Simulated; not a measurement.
A generator proposed this cell of GePd.

```cif
data_structure
_symmetry_space_group_name_H-M 'P4/mmm'
_symmetry_Int_Tables_number 123
_cell_length_a 3.1476
_cell_length_b 3.1476
_cell_length_c 3.5463
_cell_angle_alpha 90.000
_cell_angle_beta 90.000
_cell_angle_gamma 90.000
_cell_volume 35.13
loop_
_atom_site_label
_atom_site_type_symbol
_atom_site_symmetry_multiplicity
_atom_site_Wyckoff_symbol
_atom_site_fract_x
_atom_site_fract_y
_atom_site_fract_z
_atom_site_occupancy
Ge1 Ge 1 a 0.00000 0.00000 0.00000 1
Pd1 Pd 1 d 0.50000 0.50000 0.50000 1
```

These are results of an electronic-structure code, DFT PBE, scalar-relativistic, plane waves, PAW, not measurements. Plane waves to 420 eV, a k mesh through Γ of 6×6×6 on the computed 2-atom cell and Gaussian smearing (0.10 eV); no spin polarisation.

The zero of energy is the elements' standard structures at the same level; no fitted shifts are applied.

Question: What does a single point on this coarse mesh give?

Answer: The pressure is -8.8 GPa (the mean over three directions, positive in compression), the largest force is 0.00 eV/Å (symmetry fixes the atoms), and the energy is −0.16 eV/atom against the elements. The shortest distance is 2.85 Å.

Question: How much does it gain on relaxing, and where does it end?

Answer: Relaxing gains under 0.1 eV/atom (the start's value is from the coarse mesh, so the gain is rough) in 10 ionic steps and ends at −0.25 eV/atom on the finer mesh. The symmetry goes from P4/mmm (No. 123) to Pm-3m (No. 221). The end has the caesium chloride type. The volume per atom shrinks by 9.2 %, from 17.6 to 16.0 Å³. The shortest distance goes from 2.85 Å (Ge–Pd) to 2.75 Å (Ge–Pd). Conventional cell: a = 3.172 Å. Ge has 8 Pd at 2.75 Å and 6 Ge at 3.17 Å; Pd has 8 Ge at 2.75 Å and 6 Pd at 3.17 Å.

The last run used an 18×18×18 mesh for its 2-atom cell and Gaussian smearing of 0.10 eV. The relaxation can't lower the symmetry of the start. A structure relaxed within its symmetry needn't be a true minimum.

Wall time of the runs with 2 atoms in the input, where recorded: PBE single point (2 runs), 2.1 to 2.2 s each; PBE cell relaxation (2 runs), 10 to 17 s each. They ran on one thread of Intel Xeon Platinum 8488C (Sapphire Rapids). Launch command: `dft run input.yaml --threads 1 --pin off --max-ram 2048MiB --backend cpu --events-out ev --progress --plain --runs-dir out`. Each time covers all that its run computed. The hosts were shared, so the times are rough. The program was a development build.
